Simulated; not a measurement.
A plane-wave DFT run (scalar-relativistic PAW potentials unless the input names others): input and command.

```yaml
crystal:
  lattice:
    - [3.7605544473, 0.0, 0.0]
    - [0.0, 3.7605544473, 0.0]
    - [0.0, 0.0, 6.3739495525]
  atoms:
    - { symbol: Sr, position: [0.5, 0.5, 0.5] }
    - { symbol: Mg, position: [0.0, 0.0, 0.0] }
    - { symbol: F, position: [0.5, 0.0, 0.0] }
    - { symbol: F, position: [0.0, 0.5, 0.0] }
    - { symbol: F, position: [0.0, 0.0, 0.3211365421] }
    - { symbol: F, position: [0.0, 0.0, 0.6788634579] }
basis:
  ecutwfc: 420
kpoints:
  mp_grid: { grid: [6, 6, 4], shift: [0.5, 0.5, 0.5] }
hamiltonian:
  xc: pbe
scf:
  occupations: { method: gaussian, width: 0.02 }
output:
  forces: true
  eigenvalues: true
  stress: true
relax:
  adjacent_minimum: "off"
  f_tol: 0.005
  max_steps: 80
  cell: { stress_tol: 0.05 }
  max_displacement: 0.5
```

```bash
dft run input.yaml --threads 1 --pin off --max-ram 2560MiB --backend cpu --events-out ev --progress --plain --runs-dir out
```

Abridged log:
```
Pseudopotentials: kind: paw
Pseudopotential: Sr, paw, valence charge 10, recommended cutoff 420 eV (normal)
Pseudopotential: Mg, paw, valence charge 10, recommended cutoff 420 eV (normal)
Pseudopotential: F, paw, valence charge 7, recommended cutoff 420 eV (normal)
Functional definition: PBE
Crystal: 6 atoms, lattice volume = 90.139 Å³
Basis set: ecut = 420 eV, 1757 PW (Γ), exchange–correlation on 54×54×90 points (8 copies of the dense FFT grid, shifted against one another)
Bands: 30, of which v1, the nominal top of the filled ones, is band 24 counted from 1 (23 counted from 0)
Symmetry: 16 space group operations
Space group: P4/mmm (ITA 123), of the structure as read, at distance tolerance 4.5e-5 Å
k-points: 12 of 144
Initial density: superposition of atomic densities (neutral atoms: chi_scale 0, normalization atom), corrected by the library's trained network
Initial wavefunctions: pseudopotential atomic-orbital guess
Functional: x = pbe(κ = 0.804, μ = 0.21951497), c = pbe(β = 0.06672455)
SCF iter   1: F=—  HF=-8710.358059 eV  |F-HF|=—  |Δ(HF+E_count)|=         —  Δρ=2.01e-3  dr2=6.39e-3  ethr=1.77e-3  ⟨swp⟩=9.6  Hψ=2030  notcnv=0
SCF iter   2: F=—  HF=-8710.363275 eV  |F-HF|=—  |Δ(HF+E_count)|=   5.22e-3  Δρ=2.01e-3  dr2=4.15e-3  ethr=1.33e-5  ⟨swp⟩=2.3  Hψ=758  notcnv=0  defer=20
SCF iter   3: F=—  HF=-8710.362523 eV  |F-HF|=—  |Δ(HF+E_count)|=   7.52e-4  Δρ=7.25e-4  dr2=6.99e-4  ethr=8.65e-6  ⟨swp⟩=2.0  Hψ=617  notcnv=0  defer=20
SCF iter   4: F=—  HF=-8710.362512 eV  |F-HF|=—  |Δ(HF+E_count)|=   1.13e-5  Δρ=3.94e-4  dr2=2.50e-4  ethr=1.46e-6  ⟨swp⟩=2.6  Hψ=509  notcnv=0  defer=20
SCF iter   5: F=—  HF=-8710.362509 eV  |F-HF|=—  |Δ(HF+E_count)|=   2.94e-6  Δρ=3.17e-4  dr2=9.09e-5  ethr=5.21e-7  ⟨swp⟩=2.0  Hψ=468  notcnv=0  defer=20
SCF iter   6: F=—  HF=-8710.362244 eV  |F-HF|=—  |Δ(HF+E_count)|=   2.65e-4  Δρ=1.84e-4  dr2=3.78e-5  ethr=1.89e-7  ⟨swp⟩=2.2  Hψ=602  notcnv=0  defer=20
SCF iter   7: F=—  HF=-8710.362234 eV  |F-HF|=—  |Δ(HF+E_count)|=   9.25e-6  Δρ=5.24e-5  dr2=3.84e-6  ethr=7.87e-8  ⟨swp⟩=2.0  Hψ=402  notcnv=0  defer=20
SCF iter   8: F=—  HF=-8710.362233 eV  |F-HF|=—  |Δ(HF+E_count)|=   1.03e-6  Δρ=1.69e-5  dr2=3.45e-7  ethr=8.00e-9  ⟨swp⟩=2.2  Hψ=437  notcnv=0  defer=20
   ...
SCF iter   5: F=-8710.361764 eV  HF=-8710.361764 eV  |F-HF|=7.62e-10  |Δ(HF+E_count)|=   2.34e-9  Δρ=2.58e-6  dr2=5.94e-9  ethr=4.46e-11  ⟨swp⟩=5.0  Hψ=1253  notcnv=0
SCF 3 converged in 5 iterations: F = -8710.361764 eV  dr2 = 5.94e-9
relax step   3: F+E_penalty+E_count = -8710.36176430 eV  Δ(F+E_penalty+E_count) = +1.355e-4 eV  max|allowed force component| = 3.867e-4 eV/Å  Δτ_max = 0.0009 Å  P =  0.000 GPa  Ω = 90.312 Å³  energy of the carried Pulay correction = -5.433e-4 eV  (5 SCF iters, dr2 threshold 2.14e-8 eV, accepted)
Initial wavefunctions: pseudopotential atomic-orbital guess (no wavefunctions were taken with the density)
SCF iter   1: F=—  HF=-8710.362704 eV  |F-HF|=—  |Δ(HF+E_count)|=         —  Δρ=3.76e-5  dr2=3.28e-7  ethr=9.49e-6  ⟨swp⟩=2.8  Hψ=2799  notcnv=0
SCF iter   2: F=—  HF=-8710.362458 eV  |F-HF|=—  |Δ(HF+E_count)|=   2.46e-4  Δρ=1.90e-5  dr2=1.40e-7  ethr=6.82e-10  ⟨swp⟩=4.2  Hψ=1150  notcnv=0
SCF iter   3: F=—  HF=-8710.362459 eV  |F-HF|=—  |Δ(HF+E_count)|=   1.86e-7  Δρ=1.13e-5  dr2=2.91e-8  ethr=2.91e-10  ⟨swp⟩=2.0  Hψ=494  notcnv=0
SCF iter   4: F=—  HF=-8710.362459 eV  |F-HF|=—  |Δ(HF+E_count)|=   2.49e-7  Δρ=1.62e-6  dr2=1.04e-9  ethr=6.07e-11  ⟨swp⟩=2.0  Hψ=645  notcnv=0
SCF iter   5: F=—  HF=-8710.362459 eV  |F-HF|=—  |Δ(HF+E_count)|=   1.19e-9  Δρ=1.01e-6  dr2=3.79e-10  ethr=2.18e-12  ⟨swp⟩=2.1  Hψ=647  notcnv=0
SCF iter   6: F=—  HF=-8710.362459 eV  |F-HF|=—  |Δ(HF+E_count)|=  7.64e-11  Δρ=5.90e-7  dr2=1.36e-10  ethr=1.00e-12  ⟨swp⟩=2.8  Hψ=630  notcnv=0
SCF iter   7: F=-8710.362459 eV  HF=-8710.362459 eV  |F-HF|=2.36e-11  |Δ(HF+E_count)|=  5.82e-11  Δρ=3.15e-7  dr2=4.16e-11  ethr=1.00e-12  ⟨swp⟩=4.4  Hψ=1226  notcnv=0
SCF 4 converged in 7 iterations: F = -8710.362459 eV  dr2 = 4.16e-11
SCF converged after 7 iterations
Free energy (F): -8710.362459 eV
Harris-Foulkes:  -8710.362459 eV  (|F-HF|=2.36e-11)
Internal energy: -8710.362459 eV  (E = F + TS)
E sigma→0 (E₀):  -8710.362459 eV
Fermi energy:    5.718181 eV
--- Forces (eV/Å), atoms counted from 1 ---
  atom   1  Sr     0.00000000     0.00000000     0.00000000
  atom   2  Mg     0.00000000     0.00000000     0.00000000
  atom   3  F      0.00000000     0.00000000     0.00000000
  atom   4  F      0.00000000     0.00000000     0.00000000
  atom   5  F      0.00000000     0.00000000     0.00033971
  atom   6  F      0.00000000     0.00000000    -0.00033971
--- Stress (GPa, compression-positive) ---
        0.011396       0.000000       0.000000
        0.000000       0.011396       0.000000
        0.000000       0.000000       0.018358
  P = ⅓ Tr σ = 0.0137 GPa (0.137 kbar)
--- Relaxed structure (3 steps of the walk, 3 accepted, 1 SCFs on fresh bases) ---
  F+E_penalty+E_count = -8710.36245887 eV   max|allowed force component| = 3.397e-4 eV/Å   (the final SCF, on the basis selected at the relaxed cell)
  cell:  # Å, volume = 90.3119 Å³
    - [3.76279925, 0.0, 0.0]
    - [0.0, 3.76279925, 0.0]
    - [0.0, 0.0, 6.37856396]
  atoms:
    - { symbol: Sr, position: [0.49999999, 0.49999999, 0.5] }
    - { symbol: Mg, position: [0.0, 0.0, 0.0] }
    - { symbol: F, position: [0.49999999, 0.0, 0.0] }
    - { symbol: F, position: [0.0, 0.49999999, 0.0] }
    - { symbol: F, position: [0.0, 0.0, 0.32111606] }
    - { symbol: F, position: [0.0, 0.0, 0.67888393] }
```

Apart from outputs and empty bands, the input differs from a reference run on usual settings in kpoints.mp_grid.shift: not typed → [0.5, 0.5, 0.5]; relax.f_tol: 0.01 → 0.005; relax.max_displacement: not typed → 0.5. The reference, at the same start, ended its own course with a relaxed volume of 15.05 Å³/atom, pressure 0.01 GPa, largest force 0.000 eV/Å, gap on the mesh 3.50 eV. This run converged in 26 SCF iterations over all its steps (reference: 26) with an energy at zero smearing 0.02 meV/atom below the reference's, a relaxed volume of 15.05 Å³/atom, pressure 0.01 GPa, largest force 0.000 eV/Å, gap on the mesh 3.82 eV.

It took 10 s on 1 thread of Arm Neoverse V1, on a shared host, peak memory 0.33 GiB.